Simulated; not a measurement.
Structure: Al3GaSb4 as one 8-atom ordering (P-4m2) on the zincblende lattice, at its r2SCAN minimum. It is tetragonal, P-4m2 (No. 115); conventional cell a = 4.365 Å, c = 12.310 Å, 29.32 Å³ an atom. Al is surrounded by 4 Sb at 2.67 Å; Sb is surrounded by 4 Al at 2.67 Å; Sb is surrounded by 2 Ga at 2.66 Å and 2 Al at 2.67 Å; Ga is surrounded by 4 Sb at 2.66 Å.

```cif
data_structure
_symmetry_space_group_name_H-M 'P-4m2'
_symmetry_Int_Tables_number 115
_cell_length_a 4.3650
_cell_length_b 4.3650
_cell_length_c 12.3099
_cell_angle_alpha 90.000
_cell_angle_beta 90.000
_cell_angle_gamma 90.000
_cell_volume 234.55
loop_
_atom_site_label
_atom_site_type_symbol
_atom_site_symmetry_multiplicity
_atom_site_Wyckoff_symbol
_atom_site_fract_x
_atom_site_fract_y
_atom_site_fract_z
_atom_site_occupancy
Al1 Al 2 e 0.00000 0.00000 0.74906 1
Sb1 Sb 2 g 0.00000 0.50000 0.87454 1
Al2 Al 1 b 0.50000 0.50000 0.00000 1
Sb2 Sb 2 g 0.00000 0.50000 0.37599 1
Ga1 Ga 1 c 0.50000 0.50000 0.50000 1
```

The questions ask for values computed with a PAW code on this geometry. The cell comes from a prototype generator: it can be a known phase or a hypothetical one. No magnetic order is allowed.

Given (6×6×2 mesh): The r2SCAN gap is indirect, 1.15 eV (Γ to X), below the direct gap of 1.23 eV at Γ.

Problem. What does PBE+SOC give for the gap (6×6×2 mesh)?

Solution. With PBE+SOC the valence top lies at Γ and the conduction bottom at X, 0.62 eV higher; the smallest vertical gap, at Γ, is 0.67 eV. Spin-orbit coupling itself accounts for -0.205 eV. The gap differs by -0.53 eV from r2SCAN's.

Problem. What does HSE06 give for the gap (4×4×2 mesh)?

Solution. With HSE06 the valence top lies at Γ and the conduction bottom at X, 1.45 eV higher; the smallest vertical gap, at Γ, is 1.54 eV. The gap differs by +0.30 eV from r2SCAN's.

Problem. What does PBE0 give for the gap (4×4×2 mesh)?

Solution. PBE0 gives an indirect gap of 2.05 eV, from Γ to X; the least direct gap is 2.15 eV at Γ. The gap differs by +0.90 eV from r2SCAN's.

Only the levels marked +SOC include spin-orbit coupling.

The meshes of the hybrids are coarse, so their gaps aren't converged to the digits shown.

Run times: 7 timed runs behind this (inputs of 8 atoms) took 11 s to 1.9 min of wall time each (median 40 s), on 4 threads of Arm Neoverse V2. Of these: r2SCAN single point, 11 s; PBE band structure, 14 s; PBE relaxation, 16 s; r2SCAN relaxation, 40 s; HSE06 single point, 1.8 min; PBE0 single point, 1.9 min. Launch command: `dft run input.yaml --threads 4 --pin off --max-ram 6451MiB --backend cpu --events-out ev --progress --plain --runs-dir out`. This isn't a like-for-like benchmark. The hosts were shared, and the program was a development build.
